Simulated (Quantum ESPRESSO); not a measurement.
## MnN: single point with PBEsol+U

Crystal: MnN.

```xyz
2
Lattice="0.0000 2.4092 2.4092 2.4092 0.0000 2.4092 2.4092 2.4092 0.0000" Properties=species:S:1:pos:R:3 pbc="T T T"
Mn    0.0000    0.0000    0.0000
N     1.2046    1.2046    1.2046
```

Measurements of this composition are mostly on another form, of space group No. 139.

| Property | Result |
| --- | --- |
| Program | Quantum ESPRESSO 7.5 |
| Task | single point |
| Functional | PBEsol |
| Potentials or basis | GBRV 1.5 PBEsol |
| Cutoff | 612 eV |
| Density cutoff | 4898 eV |
| k mesh | 3 × 3 × 3 |
| Occupations | gaussian, width 0.05 eV |
| Spin | collinear spin, ferromagnetic start |
| Starting moments | [4.0, 0.0] μB |
| Hubbard terms | Mn d U = 3 eV |

```json
{
  "Band gap on the k mesh": "none (metal or under the smearing width)",
  "Net moment": "4.00 μB per cell",
  "Absolute moment": "4.80 μB per cell",
  "Site moments": "Mn +3.75; N -0.37 μB",
  "Valence electrons inside the program's atomic spheres": "Mn 12.24; N 4.36"
}
```

Levels at points of the mesh, in eV from the Fermi level:
Spin up:
| k point | band 10 | band 11 | band 12 | band 13 | band 14 | band 15 |
| --- | --- | --- | --- | --- | --- | --- |
| (0.00, 0.00, 0.00) | -3.95 | 1.62 | 1.88 | 1.88 | 1.88 | 12.28 |
Spin down:
```
           k point  band 6  band 7  band 8  band 9  band 10  band 11
(0.00, 0.00, 0.00)   -2.73   -2.73   -2.73    2.41     3.00     3.00
```

Eigenvalues of the final occupation matrices:
| site | spin | trace | eigenvalues |
| --- | --- | --- | --- |
| Mn 1 3d | 1 | 4.72 | 0.92 0.92 0.92 0.98 0.98 |
| Mn 1 3d | 2 | 0.45 | 0.04 0.04 0.12 0.12 0.12 |

Run time: 19 s on 1 thread of Arm Neoverse V1, on a shared host, peak memory 0.13 GiB.

Caveat: the k mesh is coarse (spacing up to 0.75 Å⁻¹), so the values aren't converged; a cell with one magnetic atom can't hold antiferromagnetic order, which such compounds often take. The state reached can hang on the start; a lower one may exist.
